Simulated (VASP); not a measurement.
# TiSe (Pm-3m) in VASP: notebook, part 2 of 2

VASP 6.6.1.

## Step 3: Single point, PBE+U, collinear spin, ferromagnetic start

File INCAR:

```
ALGO     = Normal         # electronic algorithm
EDIFF    = 1E-6           # SCF threshold, eV
ENCUT    = 520            # plane-wave cutoff, eV
GGA      = PE             # functional
ISIF     = 2              # what is computed and relaxed
ISMEAR   = 0              # smearing method
ISPIN    = 2              # spin polarisation
LASPH    = True           # aspherical terms in the spheres
LCHARG   = False          # write CHGCAR
LDAU     = True           # DFT+U
LDAUJ    = 0 0          
LDAUL    = 2 -1           # shell
LDAUPRINT= 1            
LDAUTYPE = 2            
LDAUU    = 3 0            # U, eV
LMAXMIX  = 4              # l up to which the mixer works
LORBIT   = 11             # projections on sites
LREAL    = False          # projectors in reciprocal space
LWAVE    = False          # write WAVECAR
MAGMOM   = 1 0            # initial moments
NBANDS   = 20             # bands
NELM     = 60             # most SCF steps
NUPDOWN  = 2              # fixed moment
PREC     = Accurate       # precision mode
SIGMA    = 0.05           # smearing width, eV
```

File KPOINTS:

```
k-points
0
Gamma
  6 6 6
```

File POSCAR:

```
TiSe
1.0
    3.4034008100      0.0000000000      0.0000000000
    0.0000000000      3.4034008100      0.0000000000
    0.0000000000      0.0000000000      3.4034008100
Ti Se
1 1
Direct
    0.0000000000      0.0000000000      0.0000000000
    0.5000000000      0.5000000000      0.5000000000
```

Potentials or basis: VASP PAW PBE potentials, release 64 (Ti_sv, Se).

The run is started by

```console
> cat potpaw_PBE.64/Ti_sv/POTCAR potpaw_PBE.64/Se/POTCAR > POTCAR
> mpirun -np 1 vasp_std > vasp.out
```

OUTCAR:

```text
EDIFF = 1E-6
   ENCUT = 520
   GGA = PE
   ISIF = 2
   ISMEAR = 0
   ISPIN = 2
   LASPH = True
   LORBIT = 11
   LREAL = False
   NELM = 60
   NUPDOWN = 2
   PREC = Accurate

 ion  position               nearest neighbor table
   1  0.000  0.000  0.000-
   2  0.500  0.500  0.500-

  LATTYP: Found a simple cubic cell.
 ALAT       =     3.4034008100

  Lattice vectors:

 A1 = (   3.4034008100,   0.0000000000,   0.0000000000)
 A2 = (   0.0000000000,   3.4034008100,   0.0000000000)
 A3 = (   0.0000000000,   0.0000000000,   3.4034008100)

Analysis of symmetry for initial positions (statically):
=====================================================================
 Subroutine PRICEL returns:
 Original cell was already a primitive cell.

 Routine SETGRP: Setting up the symmetry group for a
 simple cubic supercell.

 Subroutine GETGRP returns: Found 48 space group operations
 (whereof 48 operations were pure point group operations)
 out of a pool of 48 trial point group operations.

The static configuration has the point symmetry O_h .

Analysis of symmetry for dynamics (positions and initial velocities):
=====================================================================
 Subroutine PRICEL returns:
 Original cell was already a primitive cell.

 Routine SETGRP: Setting up the symmetry group for a
 simple cubic supercell.

 Subroutine GETGRP returns: Found 48 space group operations
 (whereof 48 operations were pure point group operations)
 out of a pool of 48 trial point group operations.

The dynamic configuration has the point symmetry O_h .

Analysis of structural, dynamic, and magnetic symmetry:
=====================================================================
 Subroutine PRICEL returns:
 Original cell was already a primitive cell.

 Routine SETGRP: Setting up the symmetry group for a
 simple cubic supercell.

[... 190 lines left out ...]
  ext. energy  EPLUGINS =         0.00000000
  ---------------------------------------------------
  free energy    TOTEN  =       -10.85898071 eV

  energy without entropy =      -10.85883681  energy(sigma->0) =      -10.85890876

 E-fermi :   7.0704     XC(G=0): -10.6153

 val. band max:        7.2998981239   @ k =   0.5000   0.5000   0.5000
 cond. band min:       7.1204164549   @ k =   0.5000   0.5000   0.0000
 fundamental gap:     -0.1794816690
 Fermi energy:         7.6897740768

 spin component 1

 k-point     1 :       0.0000    0.0000    0.0000
  band No.  band energies     occupation
      1     -50.7032      1.00000
      2     -26.9621      1.00000
      3     -26.9620      1.00000
      4     -26.9620      1.00000
      5      -7.3910      1.00000
      6       4.6005      1.00000
[... 436 lines left out ...]
      6       2.2128      1.00000
[... 12 lines left out ...]
     19      25.8427      0.00000
     20      25.8427      0.00000
 Fermi energy:         7.0703756285

 spin component 2

 k-point     1 :       0.0000    0.0000    0.0000
  band No.  band energies     occupation
      1     -49.1627      1.00000
      2     -25.4246      1.00000
      3     -25.4246      1.00000
      4     -25.4245      1.00000
      5      -7.3388      1.00000
      6       5.7197      1.00000
[... 449 lines left out ...]
     19      26.0497      0.00000
     20      26.0497      0.00000

------------------------ aborting loop because EDIFF is reached ----------------------------------------

  FORCE on cell =-STRESS in cart. coord.  units (eV):
  Direction    XX          YY          ZZ          XY          YZ          ZX
  --------------------------------------------------------------------------------------
  -------------------------------------------------------------------------------------
  Total        0.1827838      0.1827838      0.1827838      0.0000000      0.0000000      0.0000000
  in kB        7.4286344      7.4286344      7.4286344      0.0000000      0.0000000      0.0000000
  external PRESSURE =       7.4286344 kB  Pullay stress =       0.0000000 kB

 VOLUME and BASIS-vectors are now :
 -----------------------------------------------------------------------------
  energy-cutoff  :      520.00
  volume of cell :       39.42
      direct lattice vectors                 reciprocal lattice vectors
     3.403400810  0.000000000  0.000000000     0.293823753  0.000000000  0.000000000
     0.000000000  3.403400810  0.000000000     0.000000000  0.293823753  0.000000000
     0.000000000  0.000000000  3.403400810     0.000000000  0.000000000  0.293823753

 POSITION                                       TOTAL-FORCE (eV/Angst)
 -----------------------------------------------------------------------------------
      0.00000      0.00000      0.00000         0.000000      0.000000      0.000000
      1.70170      1.70170      1.70170         0.000000      0.000000      0.000000
 -----------------------------------------------------------------------------------
    total drift:                               -0.000000      0.000000     -0.000000

  FREE ENERGIE OF THE ION-ELECTRON SYSTEM (eV)
  ---------------------------------------------------
  free  energy   TOTEN  =       -10.8589807140 eV

  energy  without entropy=      -10.8588368148  energy(sigma->0) =      -10.85890876

 total charge

# of ion       s       p       d       tot
------------------------------------------
    1        2.108   6.034   1.939  10.080
    2        1.449   2.426   0.027   3.903
--------------------------------------------------
tot          3.557   8.460   1.966  13.983

 magnetization (x)

# of ion       s       p       d       tot
------------------------------------------
    1        0.021   0.019   1.596   1.636
    2       -0.001  -0.052   0.010  -0.042
--------------------------------------------------
tot          0.020  -0.033   1.606   1.593
```

OSZICAR:

```text
N       E                     dE             d eps       ncg     rms          rms(c)
DAV:   1     0.155456827177E+03    0.15546E+03   -0.79262E+03  1600   0.905E+02
DAV:   2    -0.123993170321E+01   -0.15670E+03   -0.14837E+03  1616   0.278E+02
[... 50 lines left out ...]
DAV:  53    -0.108589699278E+02    0.94792E-05   -0.12662E-05  1528   0.131E-02    0.152E-02
DAV:  54    -0.108589807291E+02   -0.10801E-04   -0.10977E-05  1432   0.118E-02    0.108E-02
DAV:  55    -0.108589793013E+02    0.14277E-05   -0.18808E-05  1516   0.148E-02    0.940E-03
DAV:  56    -0.108589775800E+02    0.17213E-05   -0.13109E-06  1160   0.952E-03    0.772E-03
DAV:  57    -0.108589803084E+02   -0.27284E-05   -0.29114E-06  1188   0.755E-03    0.337E-03
DAV:  58    -0.108589807140E+02   -0.40561E-06   -0.87564E-07   800   0.441E-03
   1 F= -.10858981E+02 E0= -.10858909E+02  d E =-.143899E-03  mag=     2.0000
```

stdout:

```text
POSCAR found type information on POSCAR TiSe
 POSCAR found :  2 types and       2 ions
 scaLAPACK will be used
 LDA part: xc-table for (Slater+PW92), standard interpolation
 POSCAR, INCAR and KPOINTS ok, starting setup
 FFT: planning ... GRIDC
 FFT: planning ... GRID_SOFT
 FFT: planning ... GRID
 WAVECAR not read
 entering main loop
```

Wall time 77 s (1 thread of AMD EPYC 9R45 (Zen 5), shared host); peak memory 0.16 GiB.

What came out:

```
Free energy                                           : -10.8590 eV
Pressure                                              : 0.7 GPa
Net moment                                            : 2.00 μB per cell
Site moments                                          : Ti +1.64; Se -0.04 μB
Valence electrons inside the program's atomic spheres : Ti 10.08; Se 3.90
```

Eigenvalues of the final occupation matrices:
```csv
site,spin,trace,eigenvalues
site 1 d,1,1.78,0.08 0.08 0.08 0.77 0.77
site 1 d,2,0.17,0.01 0.01 0.05 0.05 0.05
```

Caveat: the total moment is fixed, so each spin has its own Fermi level.
